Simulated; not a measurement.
A generator proposed this cell of SrB2.

```cif
data_structure
_symmetry_space_group_name_H-M 'P-3m1'
_symmetry_Int_Tables_number 164
_cell_length_a 3.1974
_cell_length_b 3.1974
_cell_length_c 5.1309
_cell_angle_alpha 90.000
_cell_angle_beta 90.000
_cell_angle_gamma 120.000
_cell_volume 45.43
loop_
_atom_site_label
_atom_site_type_symbol
_atom_site_symmetry_multiplicity
_atom_site_Wyckoff_symbol
_atom_site_fract_x
_atom_site_fract_y
_atom_site_fract_z
_atom_site_occupancy
Sr1 Sr 1 b 0.00000 0.00000 0.50000 1
B1 B 2 d 0.33333 0.66667 0.25212 1
```

All numbers below come from DFT PBE, scalar-relativistic, plane waves, PAW. Plane waves to 420 eV, a k mesh through Γ of 6×6×4 on the computed 3-atom cell and Gaussian smearing (0.10 eV); no spin polarisation.

The zero of energy is the elements' standard structures at the same level; no fitted shifts are applied.

Q: What does a single point on this coarse mesh give?

A: The pressure is 42.2 GPa (the mean over three directions, positive in compression), the largest force is 5.14 eV/Å, and the energy is +3.82 eV/atom against the elements. The shortest distance is 2.24 Å.

Q: Is it a good guess?

A: A poor one: relaxing gains about 3.6 eV/atom (the start's value is from the coarse mesh, so the gain is rough) in 16 ionic steps and ends at +0.18 eV/atom on the finer mesh. The symmetry goes from P-3m1 (No. 164) to P6/mmm (No. 191). The end has the AlB2 type. The volume per atom shrinks by 8.0 %, from 15.1 to 13.9 Å³. The shortest distance goes from 2.24 Å (Sr–B) to 1.91 Å (B–B). Conventional cell: a = 3.305 Å, c = 4.417 Å. Sr has 12 B at 2.92 Å and 6 Sr at 3.30 Å; B is surrounded by 3 B at 1.91 Å and 6 Sr at 2.92 Å.

The last run used an 18×18×10 mesh (in the run's order of axes) for its 3-atom cell and Gaussian smearing of 0.10 eV. The relaxation can't lower the symmetry of the start, and the grade says only how near the guess is to its own end. Symmetry constrained the relaxation, so the result can be a saddle point. Another cell of SrB2 relaxed alike, in Cmmm, lies 275 meV/atom lower, so this cell isn't the stable form at this level.

Wall-clock times with 3 atoms in the input, where recorded: PBE single point, 0.74 s; PBE cell relaxation (3 runs), 9.5 to 49 s each. They ran on one thread of Intel Xeon Platinum 8488C (Sapphire Rapids). Launch command: `dft run input.yaml --threads 1 --pin off --max-ram 2560MiB --backend cpu --events-out ev --progress --plain --runs-dir out`. Each time covers all that its run computed. The hosts were shared, so the times are rough. The program was a development build.
